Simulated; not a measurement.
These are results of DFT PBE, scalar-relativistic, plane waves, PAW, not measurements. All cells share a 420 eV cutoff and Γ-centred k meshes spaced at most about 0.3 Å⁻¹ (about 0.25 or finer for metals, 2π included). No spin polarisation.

All energies are static (0 K, no zero-point motion).

Compare these two cells of Ga₂SeS₃, each relaxed at this level.

A.

```xyz
6
Lattice="3.5687 0.0000 0.0000 -1.7844 3.0906 0.0000 0.0000 0.0000 14.7703" Properties=species:S:1:pos:R:3 pbc="T T T"
Ga    0.0000    2.0604    1.7274
Ga    0.0000    2.0604    4.1964
Se    0.0000    0.0000    9.3566
S     0.0000    0.0000   11.4000
S     1.7844    1.0302    0.6197
S     1.7844    1.0302    5.3126
```

B.

```xyz
12
Lattice="3.7164 0.0000 0.0000 -0.0002 6.2595 0.0000 -0.2539 -0.1083 14.3658" Properties=species:S:1:pos:R:3 pbc="T T T"
Ga    3.6095    2.0749    1.6286
Ga    1.7518    5.2099    1.6309
Ga    3.6093    2.0745    4.1025
Ga    1.7514    5.2097    4.1026
Se   -0.0666    5.6404    9.0613
Se    1.7899    3.4340    9.1462
S    -0.0684    5.6574   11.1015
S     1.7934    3.5777   11.1810
S     1.7513    1.0498    0.5657
S     3.6098    4.1803    0.5714
S     1.7512    1.0500    5.1758
S     3.6095    4.1793    5.1718
```

**Question.** Which form is favoured at zero pressure, and by what margin per atom?

**Answer.** B is lower, by 46 meV/atom. A has space group P3m1 (No. 156), 27.2 Å³/atom and no gap on its mesh; B has space group P1 (No. 1), 27.8 Å³/atom and a gap of 0.78 eV. In A, around Ga on its first site lie 3 S at 2.34 Å and 1 Ga at 2.47 Å; around Se lies 1 S at 2.04 Å; around S on its first site lies 1 Se at 2.04 Å; 3 more sites not described. In B, Ga on its first site has 3 S at 2.36–2.37 Å and 1 Ga at 2.47 Å; Se on its first site is surrounded by 1 S at 2.04 Å; S on its first site has 1 Se at 2.04 Å; 9 more sites not described. Origin: A, invented; B, invented, then shaken at random and relaxed again.

No dispersion correction is applied, so the spacing and binding between layers, chains or molecules are poorly described (P3m1, P1), and this can change margins and order among such cells. Kohn–Sham gaps at this level usually fall short of measured ones. Cells relaxed within their symmetry can be saddle points.
